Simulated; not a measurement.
# Formation energy of CaC2-type SrC2

Computed with an electronic-structure code (plane waves, PAW, 420 eV cutoff): PBE, scalar-relativistic, no spin polarisation, Γ-centred 12×12×12 mesh, 0.05 eV Gaussian smearing; PAW files: the program's generated set soft_2.

The start was a prototype's sites filled with these elements; the Crystallography Open Database holds the compound in this structure.

It takes space group I4/mmm (No. 139, tetragonal). Conventional cell: a = 4.123 Å, b = 4.123 Å, c = 6.805 Å, α = 90.00°, β = 90.00°, γ = 90.00°. Sr (site symmetry 4/mmm) has 10 C at 2.77 to 2.98 Å as nearest neighbours. Around C (site symmetry 4mm) lie 1 C at 1.26 Å. (Neighbours are counted to 15 % beyond the shortest distance.)

The elements were computed in their standard states with the same datasets, cutoff and functional. Total energies depend on the potentials used, so only differences within one code and one set of settings carry meaning.

Energy of the relaxed cell (3 atoms, smearing extrapolated to zero): -4046.047 eV. Elements, in eV/atom: Sr -3544.220, C -250.944.

**Question.** What is the formation energy?

**Answer.** [-4046.047 − (1 × -3544.220 + 2 × -250.944)] / 3 = 0.02 eV/atom, or 2 kJ per mole of atoms.

The value is for 0 K, without zero-point energy. A positive value means that this structure is unstable even against the elements at this level.

The PBE single point behind this (3 atoms in its input) took 44 s of wall time on 2 threads of AMD EPYC 7R43 (Zen 3), with a peak memory of 0.62 GiB. The command was `dft run input.yaml --threads 2 --pin off --max-ram 2662MiB --backend cpu --events-out ev --progress --plain --runs-dir out`. The host was shared, and the program was a development build.
